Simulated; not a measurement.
Computed with DFT PBE, scalar-relativistic, plane waves, PAW. All cells share a 420 eV cutoff and Γ-centred k meshes spaced at most about 0.3 Å⁻¹ (about 0.25 or finer for metals, 2π included). No spin polarisation.

Each guess is relaxed in cell and atoms at zero pressure, on a coarse mesh first where it starts far from rest and then on a converged one. The steps can't lower the symmetry of the start, but it can rise. Energies are static (0 K, no zero-point motion).

Two unrelaxed guesses for Zr2NbC2:

Guess 1.

Space group P6_3/mmc (No. 194). a = 4.414 Å, b = 4.414 Å, c = 9.373 Å, α = 90.00°, β = 90.00°, γ = 120.00°
```tsv
atom	site	symmetry	x	y	z
Zr	4f	3m.	0.3333	0.6667	0.9984
Nb	2c	-6m2	0.3333	0.6667	0.2500
C	2b	-6m2	0.0000	0.0000	0.2500
C	2a	-3m.	0.0000	0.0000	0.0000
```

Guess 2.

Space group I4/mmm (No. 139). a = 3.880 Å, b = 3.880 Å, c = 9.698 Å, α = 90.00°, β = 90.00°, γ = 90.00°
| atom | site | symmetry | x | y | z |
| --- | --- | --- | --- | --- | --- |
| Zr | 4e | 4mm | 0.0000 | 0.0000 | 0.3730 |
| Nb | 2a | 4/mmm | 0.0000 | 0.0000 | 0.0000 |
| C | 4d | -4m2 | 0.0000 | 0.5000 | 0.2500 |

Question: Which guess leads to the lower structure, and by how much?

Answer: Guess 1 ends lower, by 0.44 eV/atom. Guess 1: P6_3/mmc at 15.8 Å³/atom → P6_3/mmc at 16.1 Å³/atom; Guess 2: I4/mmm at 14.6 Å³/atom → I4/mmm at 15.6 Å³/atom. Counting C atoms around Nb and Zr (those within 1.25 times the shortest such distance or 1.15 times the sum of covalent radii, 1.27 where that leaves under three; the shortest distance is added where it exceeds 1.18 times the sum of covalent radii), the end of guess 1 has Zr 3, Nb 3 and the end of guess 2 has Zr 4, Nb 8 from 3.0 Å. End of guess 1. Conventional cell: a = 3.463 Å, c = 15.456 Å. Zr is surrounded by 3 C at 2.34 Å, 3 Zr at 3.15 Å, 3 Nb at 3.32 Å and 3 C at 3.32 Å; Nb has 3 C at 2.00 Å and 6 Zr at 3.32 Å; C on a site of symmetry -6m2 has 3 Nb at 2.00 Å; 1 more site not described. End of guess 2. Conventional cell: a = 4.262 Å, c = 8.580 Å. Zr is surrounded by 4 C at 2.23 Å, 1 Nb at 2.80 Å, 1 Zr at 2.98 Å, 4 Zr at 3.28 Å and 4 Nb at 3.36 Å; Nb has 2 Zr at 2.80 Å, 8 C at 3.02 Å and 8 Zr at 3.36 Å; C has 4 Zr at 2.23 Å, 4 C at 3.01 Å and 4 Nb at 3.02 Å.

Ends held by symmetry can be saddle points. Neither end is the lowest form computed: that has space group P-3m1 (No. 164) and lies 0.49 eV/atom below the better end. Some structure types and database cells were kept out of the candidates from the start, so a known form may be missing.
